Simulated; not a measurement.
The elements of this relaxed trial crystal are hidden behind letters.

```
lattice vectors (Å)
   2.5398   -4.4170    0.0000
   2.5398    4.4170    0.0000
   0.0000    0.0000    8.6764
fractional positions
X 0.5000 0.5000 0.5000
X 0.0000 0.5000 0.2494
X 0.5000 0.0000 0.7506
Z 0.0000 0.0000 0.0000
Q 0.5000 0.5000 0.8302
Q 0.0000 0.0000 0.3339
Q 0.0000 0.5000 0.9127
Q 0.5000 0.0000 0.4188
Q 0.0000 0.5000 0.5812
Q 0.5000 0.0000 0.0873
Q 0.5000 0.5000 0.1698
Q 0.0000 0.0000 0.6661
```

Computed with DFT PBE, scalar-relativistic, plane waves, PAW. Cutoff 420 eV, Γ-centred 8×8×6 mesh (12-atom cell), Gaussian smearing of 0.10 eV, no spin polarisation.

* Space group: C222 (No. 21)
* Conventional cell: a = 5.080 Å, b = 8.834 Å, c = 8.676 Å
* Volume per atom: 16.22 Å³
* Density: 7.72 g/cm³
* Energy over the elements: −0.37 eV/atom
* Gap on the 8×8×6 mesh of the 12-atom cell: 0 eV (a metal)

Energies are uncorrected and count from the elements' standard states at the same level.

**Question.** X is a d-block element of period 4, Z is a d-block element of period 6 and Q is a p-block element of period 4. Which elements are they?

**Answer.** X = Ti, Z = Ta, Q = Ge, so the formula is TaTi3Ge8. Density times volume gives a mean mass of 7.72 × 16.22/1.6605 = 75.4 u per atom, and this set has 75.5 u. Ti on a site of symmetry 222 has 4 Ge at 2.64 Å, 6 Ge at 2.86–2.92 Å and 4 Ti at 3.35 Å; around Ta lie 4 Ge at 2.66 Å, 6 Ge at 2.90–2.94 Å and 4 Ti at 3.34 Å; Ge on its first site is surrounded by 2 Ti at 2.64 Å, 2 Ge at 2.65 Å, 1 Ti at 2.86 Å, 3 Ge at 2.91–2.95 Å, 2 Ta at 2.94 Å and 4 Ge at 3.34–3.39 Å; 4 more sites not described. Other sets within the hints have nearly the same mass, so mass alone doesn't settle it; this one was computed.

Spin–orbit coupling, which can matter for Ta, is left out. A later test with randomly moved atoms came back to the same energy, though modes that don't fit the test's cell weren't probed.

Wall time of the runs with 12 atoms in the input, where recorded: PBE single point (2 runs), 11 to 44 s each; PBE cell relaxation (3 runs), 65 s to 5.7 min each. They ran on 4 threads of AMD EPYC (Zen 3). Launch command: `dft run input.yaml --threads 4 --pin off --max-ram 8192MiB --backend cpu --events-out ev --progress --plain --runs-dir out`. The times give a sense of scale, and aren't a controlled comparison. The hosts were shared, so the times are rough. The program was a development build.
